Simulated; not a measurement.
**Calculated coordination and 47Ti quadrupole coupling for TiO at a changed volume**

Cell: an entry of the Crystallography Open Database (COD), relaxed with PBE at fixed cell and then changed (volume scaled by 0.96, ions relaxed).

```xyz
10
Lattice="4.6069 -2.0430 0.0000 4.6069 2.0430 0.0000 -1.7397 0.0000 5.5076" Properties=species:S:1:pos:R:3 pbc="T T T"
Ti   -0.8699    0.0000    2.7538
Ti    2.8161    0.0000    0.9604
Ti    4.6580    0.0000    4.5472
Ti    2.0521    0.0000    3.7120
Ti    5.4220    0.0000    1.7956
O     0.9708    0.0000    1.8759
O     6.5032    0.0000    3.6317
O     0.1275    0.0000    4.5895
O     7.3465    0.0000    0.9181
O     4.6069    0.0000    0.0000
```

Sites (sets of like atoms) are named by element and the number of their first atom in this list.

All values are calculated (DFT, PBE, plane waves and PAW, scalar-relativistic, collinear spin, 420 eV cutoff, Γ-centred 10×10×7 k-points, Fermi–Dirac smearing 0.05 eV), not measured. Start moments as typed (μB): 2 on each Ti, none on the rest.

Q(47Ti) = 302.0 mb.

**Question.** Order the Ti environments from the weakest to the strongest quadrupole coupling.
A. Ti4: 5 O at 1.97–2.13 Å
B. Ti2: 5 O at 2.03–2.10 Å
C. Ti1: 4 O at 2.04–2.09 Å

**Answer.** B (14.6 MHz, η = 0.23), A (21.7 MHz, η = 0.14), C (48.1 MHz, η = 0.45).

With no gap above 0.1 eV, as in a metal, the gradients converge slowly in k; expect changes of a tenth or more on a denser mesh. Semilocal functionals can leave a metal where correlation in the d or f shell opens a gap in the real compound, and that would change the values at and beside Ti. At this changed cell the PBE pressure is 10 GPa. The start moments die out, and the run ends without spin.

Time and hardware: the run behind this (10 atoms in its input) took 1.9 min of wall time on 4 threads of Intel Xeon 6975P-C (Granite Rapids), with a peak memory of 2.2 GiB. Launch command: `dft run input.yaml --threads 4 --pin off --max-ram 8192MiB --backend cpu --events-out ev --progress --plain --runs-dir out`. The host was shared, and the program was a development build.
